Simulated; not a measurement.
input.yaml:

```yaml
crystal:
  lattice:
    - [0.0, 2.3764044741, 2.3764044741]
    - [2.3764044741, 0.0, 2.3764044741]
    - [2.3764044741, 2.3764044741, 0.0]
  atoms:
    - { symbol: Lu, position: [0.5, 0.5, 0.5] }
    - { symbol: "N", position: [0.0, 0.0, 0.0] }
basis:
  ecutwfc: 420
  ecutrho_ratio: 4
kpoints:
  mp_grid: { grid: [12, 12, 12] }
hamiltonian:
  xc: pbe
scf:
  occupations: { method: gaussian, width: 0.05 }
output:
  forces: true
  stress: true
  eigenvalues: true
  populations: true
  hubbard: { sites: [{ species: Lu, l: f }] }
magnetization:
  noncollinear: true
  spin_orbit: true
```

Launched as:
```sh
dft run input.yaml --threads 4 --pin off --max-ram 8192MiB --backend cpu --events-out ev --progress --plain --runs-dir out
```

The start was a prototype's sites filled with these elements; the Crystallography Open Database holds the compound in this structure.

Predict the main results.

Pressure 0.4 GPa, gap on the mesh zero (metallic) (PBE+SOC).

What the program printed, in part:

```
Lu: projections on atomic orbitals take those of the free atom [Kr 4d10] 4f14 5s2 5p6 5d1 6s2, of charge +0.00 (hamiltonian.pseudopotentials.projection_atoms); the dataset's partial waves leave at most 6.8e-7 of an orbital's norm unspanned inside its sphere
Pseudopotentials: kind: paw_fr
Pseudopotential: Lu, paw_fr, valence charge 25, recommended cutoff 420 eV (normal), Lu.paw#standard-fr
Pseudopotential: N, paw_fr, valence charge 5, recommended cutoff 420 eV (normal), N.paw#standard-fr
Crystal: 2 atoms, lattice volume = 26.841 Å³
Basis set: ecut = 420 eV, 531 PW (Γ), exchange–correlation on 48×48×48 points (8 copies of the dense FFT grid, shifted against one another)
Bands: 38, of which v1, the nominal top of the filled ones, is band 30 counted from 1 (29 counted from 0)
Symmetry: 48 space group operations + 48 with time reversal
Magnetic group: BNS 225.117 (UNI 1619), of the structure as read, at distance tolerance 3.0e-5 Å
k-points: 72 of 1728
Projection manifold: j_resolved (fully-relativistic pseudo-atomic orbitals)
Initial density: superposition of atomic densities (chi_scale 0.1, normalization cell, long waves kept (reshape's long-wave potential 0.00 eV rms))
Initial wavefunctions: pseudopotential atomic-orbital guess
Functional: x = pbe(κ = 0.804, μ = 0.21951), c = pbe(β = 0.06672)
```

SCF trace (energy estimate counted from the last row):
| iteration | ΔE (eV) | density residual (eV) | M (μB) |
| --- | --- | --- | --- |
| 1 | -0.094 | 6.46e-1 | 0.00e0 |
| 2 | -2.4e-03 | 1.52e-1 | 0.00e0 |
| 3 | 3.1e-03 | 5.10e-2 | 0.00e0 |
| 4 | 1.1e-04 | 6.02e-4 | 0.00e0 |
| 5 | -1.9e-04 | 3.85e-4 | 0.00e0 |
| 6 | -1.5e-05 | 2.61e-5 | 0.00e0 |
| 7 | 0.000 | 4.28e-7 | 0.00e0 |
| 8 | 0.000 | 4.46e-9 | 0.00e0 |

```
SCF 1 converged in 8 iterations: F = -15137.095738 eV  dr2 = 4.46e-9
SCF converged after 8 iterations
Magnetization: |M| = 0.0000 μB,  M = (+0.0000, +0.0000, +0.0000) μB
Absolute magnetization: 0.0000 μB (∫|m|)
  site 0: m = (+0.0000, +0.0000, +0.0000) μB, |m| = 0.0000 μB  (R = 0.98 Å)
  site 1: m = (+0.0000, +0.0000, +0.0000) μB, |m| = 0.0000 μB  (R = 0.98 Å)
Free energy (F): -15137.095738 eV
E sigma→0 (E₀):  -15137.095730 eV
Entropy (-TS):   -0.000016 eV (-0.008 meV/atom)
Fermi energy:    16.797873 eV
--- Per-component energies (eV) ---
  E_band       = 155.736207
  E_kinetic    = 553.734835
  E_local      = -6154.746135  (includes V_loc(G=0)·N_el)
  E_nonlocal   = 618.429223
  E_hartree    = 2571.370446
  E_xc         = -281.053581
  E_vxc        = -338.482656  (∫ρ·V_xc dr)
  E_paw        = -7517.618699  (= ΣΔE_a)
  E_vpaw       = 334.064490  (= ΣTr[D̂ρ^β])
  E_aug_tail   = 0.000160  (compensation charges beyond the density's cutoff)
  E_ewald      = -4927.211970
  E_smearing   = -0.000016  (= −TS)
--- Forces (eV/Å), atoms counted from 1 ---
  atom   1  Lu     0.00000000     0.00000000     0.00000000
  atom   2  N      0.00000000     0.00000000     0.00000000
--- Stress (GPa, compression-positive) ---
        0.434051       0.000000       0.000000
        0.000000       0.434051       0.000000
        0.000000       0.000000       0.434051
  P = ⅓ Tr σ = 0.4341 GPa (4.341 kbar)
--- Band table (eV; the first three rows and the last of 72) ---
  k-point 0: bands = ["-37.6686", "-37.6686", "-13.2166", "-13.2166", "-6.2667", "-6.2667", "-6.2667", "-6.2667", "2.7778", "2.7778", "12.6049", "12.6049", "12.6049", "12.6049", "12.7288", "12.7288", "13.8327", "13.8327", "14.1772", "14.1772", "14.1772", "14.1772", "14.2272", "14.2272", "16.8662", "16.8662", "16.8834", "16.8834", "16.8834", "16.8834", "19.9404", "19.9404", "19.9404", "19.9404", "20.1767", "20.1767", "20.2326", "20.2326"]
  k-point 1: bands = ["-37.6654", "-37.6654", "-13.2299", "-13.2299", "-6.3251", "-6.3251", "-6.2726", "-6.2726", "2.9102", "2.9102", "12.5983", "12.5983", "12.6087", "12.6087", "12.7284", "12.7284", "13.8158", "13.8158", "14.1605", "14.1605", "14.1699", "14.1699", "14.2267", "14.2267", "16.3360", "16.3360", "16.5925", "16.5925", "16.6059", "16.6059", "20.0237", "20.0237", "20.1551", "20.1551", "20.3358", "20.3358", "20.7724", "20.7724"]
  k-point 2: bands = ["-37.6566", "-37.6566", "-13.2664", "-13.2664", "-6.4777", "-6.4777", "-6.2885", "-6.2885", "3.2732", "3.2732", "12.5745", "12.5745", "12.6214", "12.6214", "12.7279", "12.7279", "13.7339", "13.7339", "14.1033", "14.1033", "14.1510", "14.1510", "14.2287", "14.2287", "15.3398", "15.3398", "15.9548", "15.9548", "16.0135", "16.0135", "20.1807", "20.1807", "20.7147", "20.7147", "20.8466", "20.8466", "21.8915", "21.8915"]
  k-point 71: bands = ["-37.6045", "-37.6045", "-13.4633", "-13.4633", "-6.8618", "-6.8618", "-6.7277", "-6.7277", "4.1307", "4.1307", "12.6258", "12.6258", "12.7249", "12.7249", "12.7438", "12.7438", "13.6892", "13.6892", "14.1140", "14.1140", "14.1937", "14.1937", "14.2638", "14.2638", "14.4303", "14.4303", "14.6137", "14.6137", "14.8494", "14.8494", "20.9834", "20.9834", "21.0852", "21.0852", "24.9000", "24.9000", "25.7216", "25.7216"]
--- Löwdin populations: 2 sites ---
  site symbol       q [e]
     0     Lu     24.2931
     1      N      5.6617
--- Occupation matrices: 1 shell (Löwdin-built; ε = 2.00e-2, provisional) ---
  Lu0 f_4F spinor Tr n = 13.9744  λ = 0.997 0.997 0.998 0.998 0.998 0.998 0.998 0.998 0.999 0.999 0.999 0.999 0.999 0.999
```

Run time: 5.7 s on 4 threads of Arm Neoverse V1 (shared host), peak memory 0.55 GiB.
